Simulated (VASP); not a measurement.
# A VASP study of GaAs (PBE): structure first, properties next, part 4 of 6

What structure and properties does PBE give GaAs, and how near are they to the measured ones? The start is a cell from a database of measured crystal structures.

VASP 6.6.1, plane waves and PAW; the level of theory is named at each step.

So far, gap on the k-mesh (eV): step 2 (full relaxation (PBE)) 0.160; step 3 (second relaxation) 0.160; step 6 (density of states (PBE)) 0.163; step 7 (vibrations at Γ (PBE)) 0.163. The relaxed cell has a = 5.745 Å (conventional setting).

### Step 8. Optical spectrum (PBE)

Level of this step: PBE; plane waves and PAW (Ga_d, As) (VASP).

LOPTICS sums transitions from filled to empty bands. NBANDS is raised for it.

File INCAR:

```
SYSTEM = GaAs
PREC = Accurate
ENCUT = 400
EDIFF = 1E-06
NELM = 100
ISMEAR = 0
SIGMA = 0.05
LREAL = .FALSE.
ALGO = Normal
GGA = PE
NBANDS = 25
LORBIT = 11
LWAVE = .FALSE.
LCHARG = .FALSE.
KPAR = 2
LOPTICS = .TRUE.
NEDOS = 1500
CSHIFT = 0.1
```

File POSCAR:

```
GaAs
1.0
    0.0000000000      2.8722583366      2.8722583366
    2.8722583366      0.0000000000      2.8722583366
    2.8722583366      2.8722583366      0.0000000000
Ga As
1 1
Direct
    0.0000000000      0.0000000000      0.0000000000
    0.2500000000      0.2500000000      0.2500000000
```

File KPOINTS:

```
Automatic mesh
0
Gamma
9 9 9
0 0 0
```

Potentials, in the order of the species: Ga_d and As (PBE family, release 64).

Run with:

```console
> mpirun -np 2 vasp_std
```

Output:

```text
[... set-up lines as in an earlier step ...]
 entering main loop
       N       E                     dE             d eps       ncg     rms          rms(c)
DAV:   1     0.102341647715E+03    0.10234E+03   -0.66085E+03  2009   0.837E+02
DAV:   2     0.301902674838E+01   -0.99323E+02   -0.90262E+02  1958   0.260E+02
DAV:   3    -0.820350763672E+01   -0.11223E+02   -0.11118E+02  2158   0.568E+01
DAV:   4    -0.842109086451E+01   -0.21758E+00   -0.21750E+00  2006   0.846E+00
DAV:   5    -0.842299309000E+01   -0.19022E-02   -0.19021E-02  2290   0.784E-01    0.276E+00
DAV:   6    -0.828493096443E+01    0.13806E+00   -0.12092E-01  2587   0.475E+00    0.165E+00
DAV:   7    -0.826835878918E+01    0.16572E-01   -0.44664E-02  2185   0.106E+00    0.562E-01
DAV:   8    -0.826934868718E+01   -0.98990E-03   -0.80635E-03  2026   0.676E-01    0.964E-02
DAV:   9    -0.826975822272E+01   -0.40954E-03   -0.76827E-04  2104   0.239E-01    0.564E-02
DAV:  10    -0.826982274742E+01   -0.64525E-04   -0.46582E-05  2116   0.402E-02    0.314E-02
DAV:  11    -0.826987899173E+01   -0.56244E-04   -0.60059E-05  1959   0.367E-02    0.304E-03
DAV:  12    -0.826987935493E+01   -0.36319E-06   -0.96850E-07  2129   0.618E-03
   1 F= -.82698794E+01 E0= -.82698747E+01  d E =-.927456E-05
 optical routines
 imaginary and real dielectric function
 recalculating local potential from charge density
 direction            1
 direction            2
 direction            3
```

Wall time 15 s (2 MPI ranks of Intel Xeon Platinum 8488C (Sapphire Rapids), shared host); peak memory 0.36 GiB.

OUTCAR, selected parts (step 8):

```text
   k-points           NKPTS =     35   k-points in BZ     NKDIM =     35   number of bands    NBANDS=     25

   NELECT =      18.0000    total number of electrons

 E-fermi :   3.5839

 k-point     1 :       0.0000    0.0000    0.0000
  band No.  band energies     occupation
    ...
      5     -11.1667      2.00000
      6      -8.8998      2.00000
      7       3.4952      1.98795
      8       3.4952      1.98795
      9       3.4952      1.98795
     10       3.6580      0.03615
     11       7.2062      0.00000
     12       7.2062      0.00000
     13       7.2062      0.00000
     14      10.9340      0.00000
    ...

  Total       -0.0025337     -0.0025337     -0.0025337      0.0000000      0.0000000      0.0000000
  in kB       -0.0856568     -0.0856568     -0.0856568      0.0000000      0.0000000      0.0000000
  external PRESSURE =      -0.0856568 kB  Pullay stress =       0.0000000 kB

 POSITION                                       TOTAL-FORCE (eV/Angst)
 -----------------------------------------------------------------------------------
      0.00000      0.00000      0.00000        -0.000000      0.000000      0.000000
      1.43613      1.43613      1.43613         0.000000     -0.000000     -0.000000
 -----------------------------------------------------------------------------------
    total drift:                                0.000003      0.000003      0.000003

  FREE ENERGIE OF THE ION-ELECTRON SYSTEM (eV)
  ---------------------------------------------------
  free  energy   TOTEN  =        -8.2698793549 eV

  energy  without entropy=       -8.2698700804  energy(sigma->0) =       -8.26987472

 plasma frequency squared (from intraband transitions) (eV^2)
  --------------------------------------------------------------------------------------
       0.000       0.000      -0.000
       0.000       0.000      -0.000
      -0.000      -0.000       0.000

[... 10 parts as in an earlier step ...]

[... 6 further parts left out ...]
```

With so small a gap the low-energy part of the spectrum hangs on the few k-points near the gap and is not converged. These are independent-particle spectra without excitons or local fields, and fine structure depends on the mesh and on CSHIFT.

This step gave:

| Quantity | Value |
| --- | --- |
| bands | 25 |
| irreducible k-points | 35 |
| Fermi energy | 3.584 eV |
| pressure | -0.008566 GPa |
| gap on the k-mesh | 0.1628 eV |
| least direct gap on the k-mesh | 0.1628 eV |

The imaginary dielectric function, xx has structure finer than the step of the table below, so its rows give means over 0.5 eV, whole bins alone (the curve runs from 0 to 25.0 eV). Peaks (eV: height): 0.16: 195, 4.11: 34.1.

The imaginary dielectric function, xx by photon energy; means over each step:

photon energy (eV), imaginary dielectric function, xx and a bar:
```
      0.5         30 ##############################
      1.0          3 ###
      1.5          9 #########
      2.0         18 ##################
      2.5          9 #########
      3.0         13 #############
      3.5         12 ############
      4.0         26 ##########################
      4.5         11 ###########
      5.0         13 #############
      5.5         11 ###########
      6.0          5 #####
      6.5          5 #####
      7.0          4 ####
      7.5          3 ###
      8.0          3 ##
      8.5          2 ##
      9.0          2 ##
      9.5          1 #
     10.0          1 #
     10.5          1 #
     11.0          1 #
     11.5          1 
     12.0          1 
     12.5          0 
     13.0          1 
     13.5          0 
     14.0          0 
     14.5          0 
     15.0          0 
     15.5          0 
     16.0          0 
     16.5          0 
     17.0          0 
     17.5          0 
     18.0          0 
     18.5          0 
     19.0          0 
     19.5          0 
     20.0          0 
     20.5          0 
     21.0          0 
     21.5          0 
     22.0          0 
     22.5          0 
     23.0          0 
     23.5          0 
     24.0          0 
     24.5          0
```

The real dielectric function, xx by photon energy:

| photon energy (eV) | real dielectric function, xx |
| --- | --- |
| 0.0 | 228 |
| 0.5 | -14.1 |
| 1.0 | 11.3 |
| 1.5 | 16.3 |
| 2.0 | 4.09 |
| 2.5 | 12.5 |
| 3.0 | 10.6 |
| 3.5 | 10.5 |
| 4.0 | 10.1 |
| 4.5 | -8.44 |
| 5.0 | 4.17 |
| 5.5 | -8.38 |
| 6.0 | -6.13 |
| 6.5 | -4.28 |
| 7.0 | -4.25 |
| 7.5 | -3.38 |
| 8.0 | -3.40 |
| 8.5 | -2.31 |
| 9.0 | -2.89 |
| 9.5 | -2.12 |
| 10.0 | -1.56 |
| 10.5 | -1.65 |
| 11.0 | -1.57 |
| 11.5 | -1.08 |
| 12.0 | -0.823 |
| 12.5 | -0.702 |
| 13.0 | -0.532 |
| 13.5 | -0.548 |
| 14.0 | -0.359 |
| 14.5 | -0.221 |
| 15.0 | -0.168 |
| 15.5 | -0.131 |
| 16.0 | 8.0e-4 |
| 16.5 | 0.103 |
| 17.0 | 0.172 |
| 17.5 | 0.114 |
| 18.0 | 0.191 |
| 18.5 | 0.285 |
| 19.0 | 0.297 |
| 19.5 | 0.337 |
| 20.0 | 0.305 |
| 20.5 | 0.366 |
| 21.0 | 0.360 |
| 21.5 | 0.419 |
| 22.0 | 0.430 |
| 22.5 | 0.441 |
| 23.0 | 0.462 |
| 23.5 | 0.528 |
| 24.0 | 0.527 |
| 24.5 | 0.538 |

The mean of ε2 over directions passes 5 % of its top at 0.03 eV, against a least direct gap of 0.16 eV on this mesh; what lies under the gap is the tail of the broadening by CSHIFT.

### Step 9. Band structure (PBE + SOC)

This step: PBE, spin-orbit coupling; plane waves and PAW (Ga_d, As) (VASP 6.6.1).

Levels along the symmetry lines show where the bands peak and cross; KPOINTS_OPT computes them in the converged potential. Spin-orbit coupling needs spinors and the noncollinear program, where each band holds one electron.

File INCAR:

```
SYSTEM = GaAs
PREC = Accurate
ENCUT = 400
EDIFF = 1E-06
NELM = 100
ISMEAR = 0
SIGMA = 0.05
LREAL = .FALSE.
ALGO = Normal
GGA = PE
LNONCOLLINEAR = .TRUE.
MAGMOM = 0 0 0 0 0 0
NBANDS = 30
GGA_COMPAT = .FALSE.
LASPH = .TRUE.
LSORBIT = .TRUE.
LORBIT = 11
LWAVE = .FALSE.
LCHARG = .FALSE.
KPAR = 2
```

POSCAR is that of step 8.

File KPOINTS:

```
Automatic mesh
0
Gamma
5 5 5
0 0 0
```

File KPOINTS_OPT:

```
Line mode
16
Line-mode
Reciprocal
  0.00000000   0.00000000   0.00000000 GAMMA
  0.50000000   0.00000000   0.50000000 X

  0.50000000   0.00000000   0.50000000 X
  0.50000000   0.25000000   0.75000000 W

  0.50000000   0.25000000   0.75000000 W
  0.37500000   0.37500000   0.75000000 K

  0.37500000   0.37500000   0.75000000 K
  0.00000000   0.00000000   0.00000000 GAMMA

  0.00000000   0.00000000   0.00000000 GAMMA
  0.50000000   0.50000000   0.50000000 L

  0.50000000   0.50000000   0.50000000 L
  0.62500000   0.25000000   0.62500000 U

  0.62500000   0.25000000   0.62500000 U
  0.50000000   0.25000000   0.75000000 W

  0.50000000   0.25000000   0.75000000 W
  0.50000000   0.50000000   0.50000000 L

  0.50000000   0.50000000   0.50000000 L
  0.37500000   0.37500000   0.75000000 K

  0.62500000   0.25000000   0.62500000 U
  0.50000000   0.00000000   0.50000000 X
```

Run with:

```console
> mpirun -np 2 vasp_ncl
```

Output:

```text
[... set-up lines as in an earlier step ...]
 entering main loop
       N       E                     dE             d eps       ncg     rms          rms(c)
DAV:   1     0.117215344650E+03    0.11722E+03   -0.71178E+03   902   0.140E+03
DAV:   2     0.689681612308E+01   -0.11032E+03   -0.10418E+03   866   0.379E+02
DAV:   3    -0.792844912030E+01   -0.14825E+02   -0.14650E+02  1010   0.105E+02
DAV:   4    -0.838278646048E+01   -0.45434E+00   -0.45361E+00   964   0.203E+01
DAV:   5    -0.839076491284E+01   -0.79785E-02   -0.79775E-02  1004   0.262E+00    0.279E+00
DAV:   6    -0.824431198741E+01    0.14645E+00   -0.19141E-01  1216   0.819E+00    0.161E+00
DAV:   7    -0.822794959254E+01    0.16362E-01   -0.95334E-02   918   0.214E+00    0.598E-01
DAV:   8    -0.822928609518E+01   -0.13365E-02   -0.16248E-02  1058   0.194E+00    0.124E-01
DAV:   9    -0.822952029522E+01   -0.23420E-03   -0.24492E-03  1010   0.991E-01    0.713E-02
DAV:  10    -0.822957730987E+01   -0.57015E-04   -0.31336E-04   998   0.163E-01    0.327E-02
DAV:  11    -0.822965273521E+01   -0.75425E-04   -0.10753E-04   948   0.125E-01    0.143E-02
DAV:  12    -0.822965735677E+01   -0.46216E-05   -0.33856E-05   976   0.666E-02    0.549E-03
DAV:  13    -0.822965757887E+01   -0.22210E-06   -0.24560E-06   962   0.129E-02
   1 F= -.82296576E+01 E0= -.82294259E+01  d E =-.463397E-03  mag=    -0.0000     0.0000    -0.0000
 Start KPOINTS_OPT (optional k-point list driver)
k-point batch [1-14\160]
       N       E                     dE             ncg
DAV:   1     0.134744503055E+03   -0.25636E+04      924
DAV:   2    -0.144539981715E+04   -0.15801E+04      902
DAV:   3    -0.165953457403E+04   -0.21413E+03     1050
DAV:   4    -0.166631681632E+04   -0.67822E+01      982
DAV:   5    -0.166643225920E+04   -0.11544E+00     1016
DAV:   6    -0.166643752554E+04   -0.52663E-02     1236
DAV:   7    -0.166643755693E+04   -0.31386E-04     1066
DAV:   8    -0.166643755732E+04   -0.39398E-06      746
[...]
k-point batch [155-160\160]
       N       E                     dE             ncg
DAV:   1     0.437111972268E+04   -0.33270E+04      388
DAV:   2     0.373811410264E+04   -0.63301E+03      368
DAV:   3     0.366261180220E+04   -0.75502E+02      460
DAV:   4     0.366077495145E+04   -0.18369E+01      472
DAV:   5     0.366074578886E+04   -0.29163E-01      422
DAV:   6     0.366074441501E+04   -0.13738E-02      608
DAV:   7     0.366074441011E+04   -0.49023E-05      456
DAV:   8     0.366074441004E+04   -0.76940E-07      408
```

Run time: 2.1 min. Hardware: 2 MPI ranks; peak memory 0.48 GiB; 4.1 min of CPU time.

Parts of OUTCAR (step 9):

```text
   k-points           NKPTS =     14   k-points in BZ     NKDIM =     14   number of bands    NBANDS=     30

   NELECT =      18.0000    total number of electrons

 E-fermi :   3.6571

 k-point     1 :       0.0000    0.0000    0.0000
  band No.  band energies     occupation
    ...
     14       3.2976      1.00000
     15       3.6207      0.84834
     16       3.6207      0.84834
     17       3.6207      0.84834
     18       3.6207      0.84834
     19       3.6753      0.30333
     20       3.6753      0.30333
     21       7.0920      0.00000
     22       7.0920      0.00000
     23       7.2751      0.00000
    ...

  Total        0.0300638      0.0300638      0.0300638      0.0000000      0.0000000     -0.0000000
  in kB        1.0163746      1.0163746      1.0163746      0.0000000      0.0000000     -0.0000000
  external PRESSURE =       1.0163746 kB  Pullay stress =       0.0000000 kB

 POSITION                                       TOTAL-FORCE (eV/Angst)
 -----------------------------------------------------------------------------------
      0.00000      0.00000      0.00000        -0.000000      0.000000     -0.000000
      1.43613      1.43613      1.43613         0.000000     -0.000000      0.000000
 -----------------------------------------------------------------------------------
    total drift:                                0.000000      0.000000      0.000000

  FREE ENERGIE OF THE ION-ELECTRON SYSTEM (eV)
  ---------------------------------------------------
  free  energy   TOTEN  =        -8.2296575789 eV

  energy  without entropy=       -8.2291941822  energy(sigma->0) =       -8.22942588

 Spin-Orbit-Coupling matrix elements
 Ion:    1  E_soc:     -0.0116029
 Ion:    2  E_soc:     -0.0245226

 magnetization (x)
# of ion       s       p       d       tot
------------------------------------------
    1        0.000   0.000  -0.000  -0.000
    2       -0.000  -0.000   0.000  -0.000
--------------------------------------------------
tot         -0.000  -0.000  -0.000  -0.000

 magnetization (y)
# of ion       s       p       d       tot
------------------------------------------
    1        0.000   0.000   0.000   0.000
    2        0.000  -0.000   0.000  -0.000
--------------------------------------------------
tot          0.000  -0.000   0.000  -0.000

 magnetization (z)
# of ion       s       p       d       tot
------------------------------------------
    1       -0.000   0.000   0.000  -0.000
    2        0.000   0.000  -0.000   0.000
--------------------------------------------------
tot         -0.000   0.000  -0.000   0.000

[... 6 parts as in an earlier step ...]

[... 10 further parts left out ...]
```

LASPH is switched on together with spin-orbit coupling, so the change from the scalar run holds both.

Numbers from this step:

- SCF cycles: 13
- bands: 30
- irreducible k-points: 14
- free energy (TOTEN): -8.230 eV
- energy at zero smearing: -8.229 eV
- Fermi energy: 3.657 eV
- pressure: 0.1016 GPa
- least gap on mesh and path: 0.05460 eV
- least direct gap on mesh and path: 0.05460 eV

On-site spin-orbit energy by atom:

| atom | on-site spin-orbit energy (eV) |
| --- | --- |
| Ga1 | -0.0116 |
| As2 | -0.0245 |

The electronic bands at the labelled points (eV, zero at the valence-band top; v1 is the highest filled band, c1 the lowest empty one):

| point | v4 | v3 | v2 | v1 | c1 | c2 | c3 | c4 |
| --- | --- | --- | --- | --- | --- | --- | --- | --- |
| Γ | 0.00 | 0.00 | 0.00 | 0.00 | 0.05 | 0.05 | 3.47 | 3.47 |
| 0.47 of the way | -1.63 | -1.63 | -1.52 | -1.52 | 1.98 | 1.98 | 3.05 | 3.05 |
| X | -2.67 | -2.67 | -2.59 | -2.59 | 1.43 | 1.43 | 1.56 | 1.56 |
| 0.53 of the way | -3.16 | -3.07 | -3.00 | -2.97 | 2.58 | 2.62 | 2.69 | 2.76 |
| W | -3.49 | -3.37 | -3.25 | -3.22 | 4.19 | 4.36 | 4.58 | 4.60 |
| 0.47 of the way | -3.66 | -3.59 | -2.77 | -2.75 | 2.89 | 2.93 | 4.44 | 4.51 |
| K | -3.76 | -3.70 | -2.23 | -2.23 | 1.86 | 1.87 | 4.38 | 4.44 |
| 0.47 of the way | -2.63 | -2.57 | -0.84 | -0.84 | 2.41 | 2.46 | 4.68 | 4.72 |
| Γ | 0.00 | 0.00 | 0.00 | 0.00 | 0.05 | 0.05 | 3.47 | 3.47 |
| 0.53 of the way | -0.90 | -0.90 | -0.70 | -0.69 | 1.14 | 1.14 | 4.40 | 4.40 |
| L | -1.28 | -1.28 | -1.08 | -1.08 | 0.75 | 0.75 | 4.45 | 4.45 |
| 0.47 of the way | -2.86 | -2.81 | -1.59 | -1.59 | 2.13 | 2.16 | 4.39 | 4.41 |
| U | -3.76 | -3.70 | -2.23 | -2.23 | 1.86 | 1.87 | 4.38 | 4.44 |
| 0.53 of the way | -3.66 | -3.59 | -2.77 | -2.75 | 2.89 | 2.93 | 4.44 | 4.51 |
| W | -3.49 | -3.37 | -3.25 | -3.22 | 4.19 | 4.36 | 4.58 | 4.60 |
| 0.53 of the way | -3.08 | -3.02 | -1.85 | -1.82 | 2.60 | 2.66 | 4.05 | 4.06 |
| L | -1.28 | -1.28 | -1.08 | -1.08 | 0.75 | 0.75 | 4.45 | 4.45 |
| 0.53 of the way | -3.11 | -3.06 | -1.68 | -1.68 | 2.19 | 2.22 | 4.57 | 4.61 |
| K | -3.76 | -3.70 | -2.23 | -2.23 | 1.86 | 1.87 | 4.38 | 4.44 |
| jump to U | -3.76 | -3.70 | -2.23 | -2.23 | 1.86 | 1.87 | 4.38 | 4.44 |
| 0.53 of the way | -3.09 | -3.05 | -2.54 | -2.53 | 1.57 | 1.58 | 2.32 | 2.35 |
| X | -2.67 | -2.67 | -2.59 | -2.59 | 1.43 | 1.43 | 1.56 | 1.56 |

Of the projections kept (Ga, As), the largest for each band there; the rest of the weight can lie on other orbitals:

| point | v4 | v3 | v2 | v1 | c1 | c2 | c3 | c4 |
| --- | --- | --- | --- | --- | --- | --- | --- | --- |
| Γ | As 0.75 | As 0.75 | As 0.75 | As 0.75 | Ga 0.56 | Ga 0.56 | Ga 0.80 | Ga 0.80 |
| X | As 0.63 | As 0.63 | As 0.61 | As 0.61 | Ga 0.66 | Ga 0.66 | Ga 0.61 | Ga 0.61 |
| W | As 0.65 | As 0.63 | As 0.57 | As 0.57 | As 0.58 | As 0.58 | As 0.73 | As 0.72 |
| K | As 0.61 | As 0.60 | As 0.63 | As 0.63 | Ga 0.62 | Ga 0.63 | As 0.55 | As 0.54 |
| Γ | As 0.75 | As 0.75 | As 0.75 | As 0.75 | Ga 0.56 | Ga 0.56 | Ga 0.80 | Ga 0.80 |
| L | As 0.67 | As 0.67 | As 0.66 | As 0.66 | Ga 0.63 | Ga 0.63 | Ga 0.68 | Ga 0.68 |

The gap moves by -0.11 eV against PBE, which ran on another mesh.

### Step 10. Starting orbitals for the hybrid

This step: PBE; plane waves and PAW (Ga_d, As) (VASP 6.6.1).

A hybrid converges badly from random orbitals, so a cheap semilocal run writes a WAVECAR on the same mesh first.

File INCAR:

```
SYSTEM = GaAs
PREC = Accurate
ENCUT = 400
EDIFF = 1E-05
NELM = 100
ISMEAR = 0
SIGMA = 0.05
LREAL = .FALSE.
ALGO = Normal
GGA = PE
NBANDS = 15
LORBIT = 11
LWAVE = .TRUE.
LCHARG = .FALSE.
KPAR = 2
```

POSCAR is that of step 9.

File KPOINTS:

```
Automatic mesh
0
Gamma
4 4 4
0 0 0
```

Run with:

```console
> mpirun -np 2 vasp_std
```

Output:

```text
[... set-up lines as in an earlier step ...]
 entering main loop
       N       E                     dE             d eps       ncg     rms          rms(c)
DAV:   1     0.698525592434E+02    0.69853E+02   -0.79979E+03   256   0.148E+03
DAV:   2    -0.329090643053E+01   -0.73143E+02   -0.70649E+02   261   0.259E+02
DAV:   3    -0.820536199200E+01   -0.49145E+01   -0.48946E+01   310   0.605E+01
DAV:   4    -0.827410977250E+01   -0.68748E-01   -0.68739E-01   268   0.803E+00
DAV:   5    -0.827531255329E+01   -0.12028E-02   -0.12027E-02   324   0.950E-01    0.284E+00
DAV:   6    -0.811319978488E+01    0.16211E+00   -0.25563E-01   345   0.833E+00    0.171E+00
DAV:   7    -0.809413915726E+01    0.19061E-01   -0.73656E-02   325   0.188E+00    0.585E-01
DAV:   8    -0.809570483371E+01   -0.15657E-02   -0.12247E-02   282   0.134E+00    0.102E-01
DAV:   9    -0.809625380358E+01   -0.54897E-03   -0.12406E-03   289   0.486E-01    0.585E-02
DAV:  10    -0.809634813599E+01   -0.94332E-04   -0.93548E-05   325   0.899E-02    0.320E-02
DAV:  11    -0.809642310871E+01   -0.74973E-04   -0.10881E-04   261   0.836E-02    0.435E-03
DAV:  12    -0.809642323113E+01   -0.12243E-06   -0.21188E-06   232   0.194E-02
   1 F= -.80964232E+01 E0= -.80963426E+01  d E =-.161210E-03
 writing wavefunctions
```

Run time: 4 s. Hardware: 2 MPI ranks; peak memory 0.27 GiB.

OUTCAR, selected parts (step 10):

```text
   k-points           NKPTS =      8   k-points in BZ     NKDIM =      8   number of bands    NBANDS=     15

   NELECT =      18.0000    total number of electrons

 E-fermi :   3.6274

 k-point     1 :       0.0000    0.0000    0.0000
  band No.  band energies     occupation
    ...
      5     -11.1781      2.00000
      6      -8.8522      2.00000
      7       3.5450      1.98033
      8       3.5450      1.98033
      9       3.5450      1.98033
     10       3.6942      0.05901
     11       7.2200      0.00000
     12       7.2200      0.00000
     13       7.2200      0.00000
     14      10.9765      0.00000
    ...

  Total        0.0586223      0.0586223      0.0586223      0.0000000      0.0000000      0.0000000
  in kB        1.9818586      1.9818586      1.9818586      0.0000000      0.0000000      0.0000000
  external PRESSURE =       1.9818586 kB  Pullay stress =       0.0000000 kB

  FREE ENERGIE OF THE ION-ELECTRON SYSTEM (eV)
  ---------------------------------------------------
  free  energy   TOTEN  =        -8.0964232311 eV

  energy  without entropy=       -8.0962620208  energy(sigma->0) =       -8.09634263

[... 7 parts as in an earlier step ...]

[... 10 further parts left out ...]
```

A gap read on the k-mesh alone can miss the band edges.

Numbers from this step:

| Item | Value |
| --- | --- |
| SCF cycles | 12 |
| bands | 15 |
| irreducible k-points | 8 |
| free energy (TOTEN) | -8.096 eV |
| energy at zero smearing | -8.096 eV |
| Fermi energy | 3.627 eV |
| pressure | 0.1982 GPa |
| gap on the k-mesh | 0.1492 eV |
| least direct gap on the k-mesh | 0.1492 eV |

(Continued in part 5 of 6.)

[Lines on the potential files, build, host, timing and source positions are cut from VASP's logs without a mark.]

[Logs are printed without paths, hosts, clocks, repeated set-up lines and the standing remarks that a program may print on its own settings, such as how far it seeks lower states.]

[Hosts, paths, dates, database ids (printed as entryN), source tags and the programs' standing remarks are cut or masked in the printed files.]

[A measured line is paired with the nearest computed mode of its activity, which favours agreement.]

[In band tables of VASP the shares of atoms and orbitals are scaled to a sum of 1 inside the atoms' spheres.]
